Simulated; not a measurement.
# Relaxing NOF

Method: DFT PBE, scalar-relativistic, plane waves, PAW. Cutoff 420 eV, Γ-centred k mesh, Gaussian smearing, collinear spin, first started from parallel moments.

NOF was placed on the sites of a reported LaSF cell (P4/nmm, No. 129), with O in place of La, N in place of S, at a guessed volume.

```
N O F
1.0
     3.54123    0.00000    0.00000
     0.00000    3.54123    0.00000
     0.00000    0.00000    6.10954
N O F
2 2 2
Direct
  0.50000 0.00000 0.64800
  0.00000 0.50000 0.35200
  0.50000 0.00000 0.23050
  0.00000 0.50000 0.76950
  0.00000 0.00000 0.00000
  0.50000 0.50000 0.00000
```

Cell and atoms relax at zero pressure; the relaxation can't lower the symmetry of the start. After a coarse first stage the cell is made exact in the group found at 0.06 Å.

Formation energies are uncorrected and refer to the elements' standard structures at the same level (F₂, N₂, O₂ as molecules).

Q: What does it relax into?

A: It keeps P4/nmm (No. 129), but not the shape of the type it started on. Conventional cell: a = 3.867 Å, c = 10.584 Å. Around N lie 4 O at 3.82 Å, 4 N at 3.87 Å, 4 F at 4.14 Å and 4 N at 4.26 Å (next O at 4.65 Å); around O lie 4 F at 2.17 Å; F is coordinated by 4 O at 2.17 Å and 4 F at 2.73 Å.

```
N O F
1.0
     3.86678    0.00000    0.00000
     0.00000    3.86678    0.00000
     0.00000    0.00000   10.58385
N O F
2 2 2
Direct
  0.50000 0.00000 0.65431
  0.00000 0.50000 0.34569
  0.50000 0.00000 0.09386
  0.00000 0.50000 0.90614
  0.00000 0.00000 0.00000
  0.50000 0.50000 0.00000
```

Q: What are its volume, energy, gap and moment?

A: The volume per atom is 26.4 Å³. The density is 1.0 g/cm³, the energy over the elements is 2.581 eV/atom and the gap on the 10×10×4 mesh is 0.57 eV. The net moment per atom is 2.00 μB and the largest site moment is 2.91 μB.

The final run used a 10×10×4 mesh on its 6-atom cell and 0.02 eV smearing. No dispersion correction is applied, so the spacing between layers, chains or molecules is poorly fixed, and with it the volume and density. Symmetry constrained the relaxation, so the result can be a saddle point.

Cost: 3 runs of about 28 core-minutes in all, on Arm Neoverse V1 (shared hosts).